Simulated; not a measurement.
# SnSSe (Janus 1T monolayer) under strain

SnSSe (Janus 1T monolayer), relaxed with r2SCAN in a PAW code. The sheet's in-plane cell has a = 3.754 Å, b = 3.754 Å (γ = 120.0°), and its outermost atoms lie 3.03 Å apart along the normal. Sn is surrounded by 3 S at 2.60 Å and 3 Se at 2.69 Å; S is surrounded by 3 Sn at 2.60 Å; Se is surrounded by 3 Sn at 2.69 Å.

The axes x, y and z are those of this cell:
```xyz
3
Lattice="3.7536 0.0000 0.0000 -1.8768 3.2507 0.0000 0.0000 0.0000 29.8765" Properties=species:S:1:pos:R:3 pbc="T T F"
Sn    0.0000    0.0000    9.0509
S     0.0000    2.1672   10.4917
Se    1.8768    1.0836    7.4573
```
The sheet repeats along a and b alone.

Unstrained: PBE gives an indirect gap of 1.038 eV, from Γ–M (0.08 of the way from Γ) to M; the least direct gap is 1.437 eV at M. The r2SCAN gap is indirect, 1.337 eV (Γ–M (0.08 of the way from Γ) to M), below the direct gap of 1.744 eV at M. Meshes: PBE 12×12×1, r2SCAN 12×12×1. Strains are changes of length per length, and xy shears are angles. After each strain the atoms were relaxed again with r2SCAN within the symmetry that the strain leaves, so tilts or polar shifts that break it weren't tested; points keep the names that they have in the unstrained zone. No spin polarisation and no zero-point or thermal motion; the cell was built from a prototype and may be hypothetical.

Changes of the least gap in eV (an overlap counts as a negative gap):
```json
{"strain": "in-plane biaxial -2.0 %", "area change (%)": "-4.0", "space group": "–", "PBE": "-0.134", "r2SCAN": "-0.133", "energy rise, r2SCAN (meV/atom)": "9.8"}
{"strain": "xy shear, engineering strain (angle) -4.0 %", "area change (%)": "0.0", "space group": "–", "PBE": "-0.268", "r2SCAN": "-0.282", "energy rise, r2SCAN (meV/atom)": "5.6"}
{"strain": "in-plane biaxial +0.5 %", "area change (%)": "+1.0", "space group": "–", "PBE": "+0.028", "r2SCAN": "+0.028", "energy rise, r2SCAN (meV/atom)": "0.6"}
```

In-plane biaxial -2.0 %. r2SCAN: the gap goes from 1.337 to 1.204 eV (-0.133 eV); the edges go from Γ–M (0.08) → M to Γ → M. Stress change with r2SCAN, compression positive: xx +2.02, yy +2.02 N/m.

Xy shear, engineering strain (angle) -4.0 %. r2SCAN: the gap goes from 1.337 to 1.055 eV (-0.282 eV); the edges go from Γ–M (0.08) → M to Γ → M. Stress change with r2SCAN, compression positive: xx +0.02, yy +0.13, xy +1.10 N/m.

In-plane biaxial +0.5 %. r2SCAN: the gap goes from 1.337 to 1.365 eV (+0.028 eV); the edges go from Γ–M (0.08) → M to Γ–M (0.12) → M. Stress change with r2SCAN, compression positive: xx -0.45, yy -0.45 N/m.

Spin-orbit coupling is left out, which matters wherever the heavy atoms make up the band edges.

Where an edge lies off the special points, it is a point of the mesh or the k point where a search put PBE's edge or least direct gap, reused for the other functionals, whose own edges may lie a little apart.

For some runs the program warns that the potential is rough where the density is thin, which bears on empty states near the vacuum.

Wall-clock times with 3 atoms in the input: PBE single point (4 runs), 16 to 47 s each; r2SCAN single point (4 runs), 35 s to 2.1 min each. They ran on 4 threads of AMD EPYC (Zen 3). Launch command: `dft run input.yaml --threads 4 --pin off --max-ram 5529MiB --backend cpu --events-out ev --progress --plain --runs-dir out`. This isn't a like-for-like benchmark. The hosts were shared with other jobs. The program was a development build.
